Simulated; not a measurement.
Input

```yaml
crystal:
  lattice:
    - [3.6269596071, 0.0, 0.0]
    - [-1.8134798036, 3.1410391582, 0.0]
    - [0.0, 0.0, 6.019680644]
  atoms:
    - { symbol: Bi, position: [0.3333333333, 0.6666666667, 0.25] }
    - { symbol: Bi, position: [0.6666666667, 0.3333333333, 0.75] }
hamiltonian:
  xc: blyp
  pseudopotentials:
    kind: paw
    paw:
      Bi: "pseudopotentials/Bi.paw"
basis:
  ecutwfc: 420
  fft_grid_basis: typed
kpoints:
  mp_grid: { grid: [16, 16, 9], shift: [0, 0, 0] }
magnetization:
  spin_polarized: false
scf:
  occupations: { method: fermi_dirac, width: 0.1 }
output:
  write_density: true
  write_potential: true
  elf: true
  volumetric_format: npy
```

and its output:

```
Engine: dft, x86_64-unknown-linux-gnu
Pseudopotentials: kind: paw
Pseudopotential: Bi, paw, valence charge 15, recommended cutoff 420 eV (normal) 
Functional definition: BLYP
  parameter beta = 0.0042
  parameter a = 0.04918
  parameter b = 0.132
  parameter c = 0.2533
  parameter d = 0.349
  exchange = b88_x(beta = beta)
  correlation = lyp_c(a = a, b = b, c = c, d = d)
Crystal: 2 atoms, lattice volume = 68.579 Å³
Basis set: ecut = 420 eV, 1317 PW (Γ), exchange–correlation on 50×50×90 points (8 copies of the dense FFT grid, shifted against one another)
Bands: 19, of which v1, the nominal top of the filled ones, is band 15 counted from 1 (14 counted from 0)
Symmetry: 24 space group operations
Space group: P63/mmc (ITA 194), of the structure as read, at distance tolerance 4.1e-5 Å
k-points: 150 of 2304
Non-local potential: Bi, projectors of the file, l = 0: 2, l = 1: 2, l = 2: 2, l = 3: 2
PAW form: soft (Blöchl's): semilocal exchange-correlation on the pseudo side does not see the compensation charge
PAW frozen core: Bi, regenerated for the run's functional, and the local potential with it (the file was generated under x = pbe(κ = 0.804, μ = 0.2195149727645171), c = pbe(β = 0.06672455060314922))
PAW one-centre angular grid: Bi, 590 points (default); XC on 64 Gauss nodes
Initial density: superposition of atomic densities (neutral atoms: chi_scale 0, normalization atom), corrected by the library's trained network
Initial wavefunctions: pseudopotential atomic-orbital guess
Functional: x = b88, c = lyp
SCF iter   1: F=—  HF=-24850.088318 eV  |F-HF|=—  |Δ(HF+E_count)|=         —  Δρ=5.02e-3  dr2=1.63e-2  ethr=1.77e-3  ⟨swp⟩=6.0  Hψ=14000  notcnv=0
SCF iter   2: F=—  HF=-24850.086368 eV  |F-HF|=—  |Δ(HF+E_count)|=   1.95e-3  Δρ=3.38e-3  dr2=7.93e-3  ethr=5.43e-5  ⟨swp⟩=1.1  Hψ=4090  notcnv=0
SCF iter   3: F=—  HF=-24850.085931 eV  |F-HF|=—  |Δ(HF+E_count)|=   4.37e-4  Δρ=9.05e-4  dr2=4.74e-4  ethr=2.64e-5  ⟨swp⟩=2.1  Hψ=3186  notcnv=0
SCF iter   4: F=—  HF=-24850.085908 eV  |F-HF|=—  |Δ(HF+E_count)|=   2.25e-5  Δρ=2.10e-4  dr2=4.48e-5  ethr=1.58e-6  ⟨swp⟩=2.0  Hψ=5051  notcnv=0
SCF iter   5: F=—  HF=-24850.085941 eV  |F-HF|=—  |Δ(HF+E_count)|=   3.31e-5  Δρ=1.34e-4  dr2=8.61e-6  ethr=1.49e-7  ⟨swp⟩=2.8  Hψ=5369  notcnv=0
SCF iter   6: F=—  HF=-24850.085942 eV  |F-HF|=—  |Δ(HF+E_count)|=   8.52e-7  Δρ=2.20e-5  dr2=4.76e-7  ethr=2.87e-8  ⟨swp⟩=2.0  Hψ=5069  notcnv=0
SCF iter   7: F=-24850.085943 eV  HF=-24850.085943 eV  |F-HF|=6.44e-9  |Δ(HF+E_count)|=   4.34e-7  Δρ=4.45e-6  dr2=1.33e-8  ethr=3.33e-10  ⟨swp⟩=4.7  Hψ=9810  notcnv=0
SCF 1 converged in 7 iterations: F = -24850.085943 eV  dr2 = 1.33e-8
SCF converged after 7 iterations
Free energy (F): -24850.085943 eV
Harris-Foulkes:  -24850.085943 eV  (|F-HF|=6.44e-9)
Internal energy: -24850.040114 eV  (E = F + TS)
E sigma→0 (E₀):  -24850.063028 eV
Entropy (-TS):   -0.045829 eV (-22.914 meV/atom)
Fermi energy:    10.769784 eV
--- Per-component energies (eV) ---
  E_band       = -193.086191
  E_kinetic    = 604.371005
  E_local      = -2941.024348  (includes V_loc(G=0)·N_el)
  E_nonlocal   = 1112.100284
  E_hartree    = 939.087270
  E_xc         = -297.469312
  E_vxc        = -282.126345  (∫ρ·V_xc dr)
  E_paw        = -21386.726942  (= ΣΔE_a)
  E_vpaw       = -564.575956  (= ΣTr[D̂ρ^β])
  E_aug_tail   = -0.001040  (compensation charges beyond the density's cutoff)
  E_ewald      = -2880.207264
  E_core_change = -0.169766  (= ΣΔE_core)
  E_smearing   = -0.045829  (= −TS)
  E_closure    = 0.000000  (closes the sum)
  Σ components = -24850.085943   (vs F -24850.085943, Δ=0.00e0)
--- Band table (eV; the first three rows and the last of 150) ---
  k-point 0: bands = ["-12.2564", "-12.2437", "-12.2405", "-12.2405", "-12.2352", "-12.2352", "-12.2150", "-12.2150", "-12.1544", "-12.1544", "-2.2798", "-0.0713", "6.1006", "13.6970", "13.6970", "14.7577", "14.9587", "14.9587", "17.7431"]
  k-point 1: bands = ["-12.2559", "-12.2440", "-12.2421", "-12.2421", "-12.2359", "-12.2359", "-12.2114", "-12.2114", "-12.1556", "-12.1556", "-2.2352", "-0.1821", "6.3178", "13.7310", "13.7310", "14.1786", "14.9170", "14.9170", "17.7862"]
  k-point 2: bands = ["-12.2546", "-12.2449", "-12.2447", "-12.2447", "-12.2381", "-12.2381", "-12.2031", "-12.2031", "-12.1591", "-12.1591", "-2.1022", "-0.4704", "6.9237", "12.9487", "13.8305", "13.8305", "14.7978", "14.7978", "17.9158"]
  k-point 149: bands = ["-12.2517", "-12.2514", "-12.2242", "-12.2053", "-12.1975", "-12.1959", "-12.1807", "-12.1803", "-12.1522", "-12.1497", "0.6827", "0.7280", "7.3984", "7.4243", "8.2906", "8.6637", "12.7668", "12.9627", "17.8437"]
```

Time and hardware: the run behind this (2 atoms in its input) took 2.6 s of wall time on 2 threads (processor not recorded). The program was a development build.
